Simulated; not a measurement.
Computed with DFT PBE, scalar-relativistic, plane waves, PAW. All cells share a 420 eV cutoff and Γ-centred k meshes spaced at most about 0.3 Å⁻¹ (about 0.25 or finer for metals, 2π included). Spin is collinear in cells that carry moments; the others ran without spin or lost their moments.

These are static total energies at zero pressure.

Two relaxed structures of TaF4:

1. (parallel moments up to 0.5 μB)

```xyz
5
Lattice="3.5542 0.0000 0.0000 0.0000 3.5542 0.0000 0.0000 0.0000 6.1776" Properties=species:S:1:pos:R:3 pbc="T T T"
Ta    0.0000    0.0000    0.0000
F     1.7771    0.0000    1.1337
F     0.0000    1.7771    5.0438
F     1.7771    0.0000    5.0438
F     0.0000    1.7771    1.1337
```

2. (no moments)

```xyz
10
Lattice="5.6014 0.0000 0.0000 0.0000 10.7965 0.0000 0.0000 0.0000 2.8576" Properties=species:S:1:pos:R:3 pbc="T T T"
Ta    0.0000    0.0000    0.0000
Ta    2.8007    5.3982    0.0000
F     4.3464    4.3338    0.0000
F     1.5457    1.0645    0.0000
F     3.6721    6.6645    1.4288
F     4.7300    1.2663    1.4288
F     0.8714    9.5302    1.4288
F     1.9293    4.1320    1.4288
F     4.0557    9.7320    0.0000
F     1.2550    6.4627    0.0000
```

Question: Which would you expect to be lower, and how large is the difference?

Answer: Cell 2 is lower, by 103 meV/atom. Cell 1 has space group P4/mmm (No. 123), 15.6 Å³/atom and no gap on its mesh; cell 2 has space group Pbam (No. 55), 17.3 Å³/atom and no gap. Counting F atoms around Ta (those within 1.25 times the shortest such distance or 1.15 times the sum of covalent radii; a plus sign parts nearer from farther groups), cell 1 has Ta 8 and cell 2 has Ta 2+4. Their magnetic states differ too. In cell 1, Ta has 8 F at 2.11 Å; around F lie 2 Ta at 2.11 Å, 1 F at 2.27 Å and 4 F at 2.51 Å. In cell 2, Ta is surrounded by 2 F at 1.88 Å, 4 F at 2.10 Å and 2 Ta at 2.86 Å; F on its first site is surrounded by 1 Ta at 1.88 Å; F on its second site has 2 Ta at 2.10 Å. Both come from invented guesses. Shaken at random and relaxed again, cell 1 came back.

Weakly bound directions are ill-defined at this level, which has no dispersion term (P4/mmm, Pbam), and this can change margins and order among such cells. These runs have no spin–orbit coupling, which can matter for Ta. The magnetic state reached may not be the lowest. Cells without such a test can be saddle points. Some structure types and database cells were kept out of the candidates from the start, so a known form may be missing.

The preference for the Pbam cell, by 103 meV/atom, probably reflects relief of ligand crowding together with metal–metal bonding. Eight fluorides around Ta in the P4/mmm cell leave F–F contacts of 2.27 Å, far inside the usual non-bonded separation, so closed-shell repulsion is severe. The Pbam cell instead has chains of edge-sharing octahedra, and its larger volume per atom fits this relief. Its terminal Ta–F bonds, at 1.88 Å, are shorter than the bridging ones at 2.10 Å, as expected when a fluoride donates to one metal centre rather than two.

Ta(IV) is d¹, and the 2.86 Å Ta–Ta spacing along the chain is short enough for direct d–d overlap. This suggests a partly filled metal–metal band, consistent with the missing gap. The energy difference does not separate this bonding from the reduced repulsion. With only one Ta per chain repeat, the cell also forbids the pairing common in d¹ chains, which could lower the energy and open a gap, so metallic behaviour of TaF4 isn't established.
